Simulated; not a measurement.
**Is this NaH structure stable?**

The structure comes from a generated guess, relaxed at this level; another structure or a mixture of phases may lie lower.

All numbers below come from DFT PBE, scalar-relativistic, plane waves, PAW. Cutoff 420 eV, Γ-centred 12×12×2 mesh (8-atom cell), Gaussian smearing of 0.02 eV, no spin polarisation.

```
CELL_PARAMETERS angstrom
3.32744 0.00000 0.00000
-1.66372 2.88165 0.00000
0.00000 0.00000 11.93037
ATOMIC_POSITIONS crystal
Na 0.00000 0.00000 0.25000
Na 0.00000 0.00000 0.75000
Na 0.00000 0.00000 0.50000
Na 0.00000 0.00000 0.00000
H 0.33333 0.66667 0.37746
H 0.66667 0.33333 0.62254
H 0.66667 0.33333 0.87746
H 0.33333 0.66667 0.12254
```

Energies over the elements count from the elements' standard structures at the same level (H₂ as a molecule), with no fitted energy shifts.

Task: These tests were run: energy against the elements; phonons on a 3×3×1 q mesh; elastic tensor. What do they show?

Result:

| test | result |
| --- | --- |
| energy against the elements | −0.133 eV/atom |
| phonons on a 3×3×1 q mesh | no imaginary mode on the mesh |
| elastic tensor | least eigenvalue 0 GPa |

It fails none of these tests. Other phases of the system weren't compared here, so this isn't yet thermodynamic stability.

With hydrogen, zero-point motion can shift formation energies by some tens of meV/atom. The run for the phonons used a 12×12×2 k mesh. The run for the elastic tensor used a 12×12×2 k mesh.

Wall-clock times, where recorded: PBE single point (8 atoms), 1.8 s; PBE cell relaxation (2 runs, 8 atoms), 11 to 15 s each; PBE elastic-constant run (8 atoms), 3.3 min; PBE phonon run, 12 min. They ran on one thread of Arm Neoverse V1. This isn't a like-for-like benchmark. The hosts were shared, so the times are rough. The program was a development build.
